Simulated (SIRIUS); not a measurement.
TiP:

```
Ti P
1.0
     0.00000    2.77530    2.77530
     2.77530    0.00000    2.77530
     2.77530    2.77530    0.00000
Ti P
1 1
Cartesian
  2.7753 2.7753 2.7753
  1.3877 1.3877 1.3877
```

The cell was built by a generator and needn't be a form met in nature.

Base run:

| Item | Value |
| --- | --- |
| Program | SIRIUS 7.10.0 |
| Functional | PBE |
| Potentials or basis | PseudoDojo 0.4.1 PBE standard (scalar relativistic) |
| Cutoff | 1152 eV |
| Density cutoff | 4606 eV |
| k mesh | 8 × 8 × 8 |
| Occupations | fermi-dirac, width 0.05 eV |
| Spin | no spin polarisation |
| Hubbard terms | Ti d U = 4 eV |

Its results: band gap on the k mesh none (metal or under the smearing width); pressure 3.7 GPa.

Question: The run is repeated on the same cell with these changes: hubbard terms from Ti d U = 4 eV to none; hubbard projectors from orthogonalised atomic orbitals to none; start of the occupations from the program's own to none. What comes out?

Answer: Band gap on the k mesh none (metal or under the smearing width); pressure 0.0 GPa.

Caveats: U without spin polarisation on a metal has little footing (some runs); the U is typed as a test and isn't derived for this compound (some runs).

Wall time of the runs with 2 atoms in the input: PBE single point, 44 s; PBE+U single point, 59 s. They ran on one thread of Arm Neoverse V1. Each time covers all that its run computed. The hosts were shared, so the times are rough.
